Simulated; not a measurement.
The base level is the program, DFT PBE, scalar-relativistic, plane waves, PAW. All cells share a 420 eV cutoff and Γ-centred k meshes spaced about 0.3 Å⁻¹ or finer (0.25 for metals, 2π included). No spin polarisation.

Structures of ZrNb2N4, relaxed with PBE:

A.

```
Zr Nb N
1.0
     5.80995   -1.57093    0.00000
     5.80995    1.57093    0.00000
    -2.37049    0.00000    4.76824
Zr Nb N
1 2 4
Direct
  0.00000 0.00000 0.00000
  0.71775 0.71775 0.71837
  0.28225 0.28225 0.28163
  0.86558 0.86558 0.54717
  0.13442 0.13442 0.45283
  0.64049 0.64049 0.00100
  0.35951 0.35951 0.99900
```

B.

```
Zr Nb N
1.0
     5.26318    0.00000    0.00000
     0.00000    3.13177    0.00000
    -1.67450    0.00000    5.23722
Zr Nb N
1 2 4
Cartesian
  -0.8373 1.5659 2.6186
  0.0000 0.0000 0.0000
  2.6316 1.5659 0.0000
  2.7468 1.5659 4.0931
  0.0593 0.0000 3.9623
  3.5294 0.0000 1.2749
  0.8419 1.5659 1.1441
```

With PBE the energies per atom relative to A are: B −76 meV.

Question: Does r2SCAN, as single points on these cells at 500 eV, keep the order?

Answer: The order stays B < A.

```
cell  group  coarse PBE screen (meV/atom, to 10)  PBE, fine mesh (meV/atom)  r2SCAN at the PBE cell (meV/atom)  r2SCAN pressure (GPa)  gap PBE (eV)  gap r2SCAN (eV)
   A   C2/m                                    0                          0                                  0                   -2.3          0.00             0.00
   B   P2/m                                  -60                        -76                                -62                   -2.1          0.00             0.00
```

Energies count from A, gaps are read on the mesh, and pressure is positive in compression.

With atoms moved at random, A and B came back.

Wall time of the runs, where recorded: r2SCAN single point (2 runs, 7 atoms), 15 to 21 s each on one thread; PBE cell relaxation (2 runs, 7 atoms), 44 to 48 s each on one thread; PBE phonon run, 2.7 min on 3 threads. They ran on AMD EPYC 9R45 (Zen 5). Launch command of the longest: `dft run input.yaml --threads 3 --pin off --max-ram 7680MiB --backend cpu --events-out ev --progress --plain --runs-dir out`. Each time covers all that its run computed. The hosts were shared, and the program was a development build.
